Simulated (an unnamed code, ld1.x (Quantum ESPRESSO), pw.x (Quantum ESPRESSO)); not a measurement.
Be (Z = 4): does the TM potential hold in the solid?

| Property | Result |
| --- | --- |
| Element | beryllium (Be) |
| Generator | ld1.x (Quantum ESPRESSO) 7.5 |
| Type | norm-conserving Troullier–Martins (Kleinman–Bylander form) |
| Functional | PBEsol |
| Relativity | scalar-relativistic |
| Frozen core | [He] |
| Valence charge | 2 |
| Reference configuration | 2s1.75 2p0 (charge +0.25) |
| Partial waves | 2s (bound): rc 2.25 bohr; 2p (bound, empty): rc 2.80 bohr |
| Local potential | all-electron potential smoothed inside 2.00 bohr (lloc = -2) |
| Core correction | a·sin(br)/r model core inside 2.20 bohr |

Crystal test: diamond Be in pw.x 7.5, no spin, 9³ k-points, Fermi–Dirac smearing 0.01 Ry, cutoffs 50/200 Ry. The reference is all-electron LAPW (unnamed code) with the same functional, mesh and smearing; V0 and B0 come from Birch–Murnaghan fits to the pressures at five volumes. Errors are pseudo minus all-electron; Δ is the rms difference of the E(V) curves that follow from these fits, minima aligned, over ±6 % about the mean V0. Mesh and smearing are coarse, so the numbers serve the comparison and aren't converged zero-temperature values; the lattice is a test structure that the element need not adopt.

All-electron: a0 = 4.877 Å (V0 = 14.50 Å³/atom), B0 = 45.0 GPa.

Q: How far does the potential miss the all-electron equation of state?

A: mean pressure error (GPa): -0.91; a0 (Å): 4.842; a0 error (%): -0.70; B0 error (%): -0.5; Δ (meV/atom): 3.0. The largest radius (2.80 bohr) exceeds half the bond length (2.00 bohr), so the spheres overlap, which is one possible source of error among others. This is a poor potential for the solid.

```
V (Å³/atom)  P all-electron (GPa)  P pseudo (GPa)
     13.806                  2.39            1.30
     14.170                  1.07            0.07
     14.533                 -0.11           -1.02
     14.896                 -1.17           -2.00
     15.260                 -2.12           -2.88
```

Q: At the middle volume, how do free energy and pressure move when the wave cutoff is lowered (ecutrho kept at four times it)?

A:

```tsv
cutoff (Ry)	shift of F (meV/atom)	shift of P (GPa)
22	+5.5	-0.14
30	+0.5	-0.02
40	+0.3	+0.00
```

The run at the middle volume (35 k-points, 5 iterations) took about 2.7 s on one core of a shared host (Neoverse-V1, 32 threads, 247 GiB, load 24).
